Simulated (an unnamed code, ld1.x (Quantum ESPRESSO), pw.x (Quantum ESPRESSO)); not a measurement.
From atom to crystal: ultrasoft potential for Se (Z = 34)

Se, ultrasoft, made with ld1.x (Quantum ESPRESSO) 7.5 (PBE, scalar-relativistic). Core [Ar] 3d10, reference 4s1 4p5. Waves: 4s (bound): rcut 1.55, rcutus 1.70 bohr; 4s channel at -0.3 Ry: rcut 1.55, rcutus 1.70 bohr; 4p (bound): rcut 1.80, rcutus 2.10 bohr; 4p channel at -0.05 Ry: rcut 1.80, rcutus 2.10 bohr; 4d channel at -0.15 Ry: rcut 1.55, rcutus 1.95 bohr. Local part: all-electron potential smoothed inside 1.35 bohr (lloc = -1). Core correction: Bessel-smoothed model core, default radius (core density twice the valence density). Augmentation charge: built from norm-conserving waves at rcut, not smoothed further.

Atomic tests: cutoffs needed: 15 Ry and 18 Ry (the cutoffs (Ry, on a coarse ladder) from which the occupation-weighted sum of valence levels, in a spherical-Bessel basis at the reference potential, stays within 10 and 1 mRy of its value at 400 Ry); ghost test: no extra level below or beside the all-electron valence levels (s, p, d, f tested) (spherical-Bessel basis up to 400 Ry, 20 bohr box); largest excitation error: -11 meV (all-electron minus pseudo) for 4s2 4p2, out of 7 test configurations.

Crystal test: bcc Se in pw.x 7.5, no spin, 13³ k-points, Fermi–Dirac smearing 0.01 Ry, cutoffs 40/600 Ry. The reference is all-electron LAPW (unnamed code) with the same functional, mesh and smearing; V0 and B0 come from Birch–Murnaghan fits to the pressures at five volumes. Errors are pseudo minus all-electron; Δ is the rms difference of the E(V) curves that follow from these fits, minima aligned, over ±6 % about the mean V0. Mesh and smearing are coarse, so the numbers serve the comparison and aren't converged zero-temperature values; the lattice is a test structure that the element need not adopt.

All-electron: a0 = 3.441 Å (V0 = 20.37 Å³/atom), B0 = 71.6 GPa.

Problem. How far does the potential miss the all-electron equation of state?

Solution. mean pressure error (GPa): -0.06; a0 (Å): 3.440; a0 error (%): -0.03; B0 error (%): +0.2; Δ (meV/atom): 0.3.

```json
{"V (Å³/atom)": "19.197", "P all-electron (GPa)": "4.87", "P pseudo (GPa)": "4.80"}
{"V (Å³/atom)": "19.702", "P all-electron (GPa)": "2.57", "P pseudo (GPa)": "2.50"}
{"V (Å³/atom)": "20.207", "P all-electron (GPa)": "0.57", "P pseudo (GPa)": "0.51"}
{"V (Å³/atom)": "20.712", "P all-electron (GPa)": "-1.16", "P pseudo (GPa)": "-1.22"}
{"V (Å³/atom)": "21.217", "P all-electron (GPa)": "-2.66", "P pseudo (GPa)": "-2.71"}
```

Problem. At the middle volume, how do free energy and pressure move when the wave cutoff is lowered (ecutrho held at 600 Ry)?

Solution.

```json
{"cutoff (Ry)": "18", "shift of F (meV/atom)": "+12.0", "shift of P (GPa)": "-0.17"}
{"cutoff (Ry)": "24", "shift of F (meV/atom)": "+6.3", "shift of P (GPa)": "-0.08"}
{"cutoff (Ry)": "32", "shift of F (meV/atom)": "+0.9", "shift of P (GPa)": "-0.03"}
```

The run at the middle volume (84 k-points, 7 iterations) took about 6.4 s on one core of a shared host (Neoverse-V2, 32 threads, 247 GiB, load 17).
